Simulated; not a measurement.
**La started on an Al site in wurtzite AlN, 96 atoms, charge 0**

All numbers come from an electronic-structure code (PAW, plane waves, no spin–orbit coupling) at the single k point (¼, ¼, ¼) without its symmetry partners. The atoms were relaxed with PBEsol in a fixed cell; other functionals are single points on those atoms unless said otherwise. The valence top and gap of the host come from its small cell on a dense mesh, with the band extrema sought between the mesh points, lined up by the mean potential, PBEsol gap 4.09 eV, HSE06 (atoms relaxed with HSE06) gap 5.54 eV.

Relaxed structure:

```cif
data_structure
_symmetry_space_group_name_H-M 'P 1'
_symmetry_Int_Tables_number 1
_cell_length_a 9.3414
_cell_length_b 10.7866
_cell_length_c 9.9671
_cell_angle_alpha 90.000
_cell_angle_beta 90.000
_cell_angle_gamma 90.000
_cell_volume 1004.30
loop_
_atom_site_label
_atom_site_type_symbol
_atom_site_fract_x
_atom_site_fract_y
_atom_site_fract_z
_atom_site_occupancy
Al1 Al 0.16515 0.08259 0.24834 1
Al2 Al 0.16569 0.08318 0.74767 1
Al3 Al 0.99984 0.33399 0.24919 1
Al4 Al 0.99988 0.33334 0.74698 1
Al5 Al 0.49985 0.08272 0.24850 1
Al6 Al 0.49987 0.08410 0.74673 1
Al7 Al 0.32719 0.32992 0.23962 1
Al8 Al 0.32961 0.33122 0.76121 1
Al9 Al 0.16629 0.58377 0.24825 1
Al10 Al 0.16736 0.58336 0.74684 1
Al11 Al 0.99988 0.83288 0.24730 1
Al12 Al 0.99988 0.83236 0.74858 1
Al13 Al 0.83456 0.08260 0.24837 1
Al14 Al 0.83405 0.08317 0.74763 1
Al15 Al 0.67254 0.32992 0.23959 1
Al16 Al 0.67014 0.33121 0.76119 1
Al17 Al 0.49986 0.59149 0.23922 1
Al18 Al 0.49986 0.58786 0.76124 1
Al19 Al 0.33189 0.83527 0.24829 1
Al20 Al 0.33326 0.83451 0.74750 1
Al21 Al 0.83345 0.58383 0.24827 1
Al22 Al 0.83240 0.58336 0.74681 1
Al23 Al 0.66785 0.83529 0.24830 1
Al24 Al 0.66649 0.83452 0.74750 1
Al25 Al 0.99986 0.16701 0.49718 1
Al26 Al 0.99988 0.16737 0.99767 1
Al27 Al 0.32650 0.16117 0.49640 1
Al28 Al 0.33240 0.16296 0.99923 1
Al29 Al 0.16193 0.41463 0.49709 1
Al30 Al 0.16352 0.41806 0.99915 1
Al31 Al 0.99992 0.66489 0.49789 1
Al32 Al 0.99990 0.66643 0.99796 1
Al33 Al 0.67327 0.16116 0.49636 1
Al34 Al 0.66738 0.16295 0.99920 1
Al35 Al 0.49989 0.41710 0.99611 1
Al36 Al 0.33138 0.67620 0.49633 1
Al37 Al 0.32987 0.66971 0.99922 1
Al38 Al 0.16259 0.91628 0.49877 1
Al39 Al 0.16560 0.91688 0.99748 1
Al40 Al 0.83777 0.41464 0.49708 1
Al41 Al 0.83628 0.41809 0.99913 1
Al42 Al 0.66834 0.67619 0.49636 1
Al43 Al 0.66991 0.66972 0.99920 1
Al44 Al 0.49989 0.91866 0.49722 1
Al45 Al 0.49989 0.91675 0.99780 1
Al46 Al 0.83722 0.91627 0.49876 1
Al47 Al 0.83419 0.91689 0.99748 1
N1 N 0.99985 0.16782 0.18863 1
N2 N 0.99989 0.16706 0.68823 1
N3 N 0.33289 0.16197 0.18734 1
N4 N 0.33272 0.16816 0.68883 1
N5 N 0.16315 0.41899 0.18717 1
N6 N 0.16883 0.41611 0.68907 1
N7 N 0.99989 0.66658 0.18903 1
N8 N 0.99988 0.66583 0.68829 1
N9 N 0.66683 0.16196 0.18731 1
N10 N 0.66702 0.16815 0.68880 1
N11 N 0.49986 0.41762 0.19496 1
N12 N 0.49990 0.41708 0.73298 1
N13 N 0.32843 0.66994 0.18718 1
N14 N 0.33503 0.66668 0.68863 1
N15 N 0.16517 0.91694 0.18774 1
N16 N 0.16562 0.91634 0.68935 1
N17 N 0.83655 0.41907 0.18715 1
N18 N 0.83094 0.41609 0.68907 1
N19 N 0.67131 0.66995 0.18717 1
N20 N 0.66471 0.66668 0.68865 1
N21 N 0.49987 0.91611 0.18895 1
N22 N 0.49988 0.91741 0.68804 1
N23 N 0.83459 0.91695 0.18775 1
N24 N 0.83415 0.91632 0.68933 1
N25 N 0.16147 0.07907 0.43870 1
N26 N 0.16531 0.08292 0.93783 1
N27 N 0.99983 0.33319 0.43941 1
N28 N 0.99989 0.33355 0.93694 1
N29 N 0.49984 0.08564 0.43988 1
N30 N 0.49988 0.08308 0.93724 1
N31 N 0.30523 0.31780 0.42491 1
N32 N 0.32900 0.33087 0.94993 1
N33 N 0.16887 0.58276 0.44010 1
N34 N 0.16647 0.58373 0.93724 1
N35 N 0.99990 0.82994 0.43843 1
N36 N 0.99988 0.83249 0.93873 1
N37 N 0.83823 0.07908 0.43873 1
N38 N 0.83444 0.08292 0.93779 1
N39 N 0.69464 0.31774 0.42479 1
N40 N 0.67076 0.33089 0.94992 1
N41 N 0.49986 0.61701 0.42408 1
N42 N 0.49988 0.58867 0.95001 1
N43 N 0.32987 0.84084 0.43890 1
N44 N 0.33272 0.83495 0.93775 1
N45 N 0.83081 0.58288 0.44019 1
N46 N 0.83330 0.58373 0.93720 1
N47 N 0.66989 0.84084 0.43889 1
N48 N 0.66705 0.83497 0.93775 1
La1 La 0.49991 0.41916 0.49969 1
```

Chemical potentials μ are those of reference phases of the elements at zero temperature by the same functional (the usual solids, diamond for C, grey Sn, and the molecules H2, N2, O2, F2, Cl2, Br2 and S8).

```csv
functional,E(defect) − E(host) − Σ nμ + q·E_VBM (eV),monopole (eV),alignment (eV),formation energy at E_F = VBM (eV),moment (μB),"wall time, shared host"
PBEsol,3.01,0.00,0.00,3.01,0 (no spin),4.8 s on NVIDIA GB200 (relaxation)
HSE06 (atoms relaxed with HSE06),3.17,0.00,0.00,3.17,0 (no spin),19 s on NVIDIA GB200 (relaxation)
```

HSE06 (atoms relaxed with HSE06) one-electron levels near the gap (the ten most localised at most), from the host's valence top:

| level (eV) | spin | filling | atoms sharing it | element of the atom with most weight |
| --- | --- | --- | --- | --- |
| -0.23 | both | 2.00 | 60.1 | spread |
| -0.17 | both | 2.00 | 61.5 | spread |
| 0.01 | both | 2.00 | 11.0 | N |
| 0.22 | both | 2.00 | 11.6 | N |
| 0.31 | both | 2.00 | 7.4 | N |
| 0.45 | both | 2.00 | 8.0 | N |

All elements are taken at their own reference at once; growth conditions shift these energies, within the limits that competing phases set.

One k point and a cell of this size can leave errors of several tenths of an eV in such numbers.
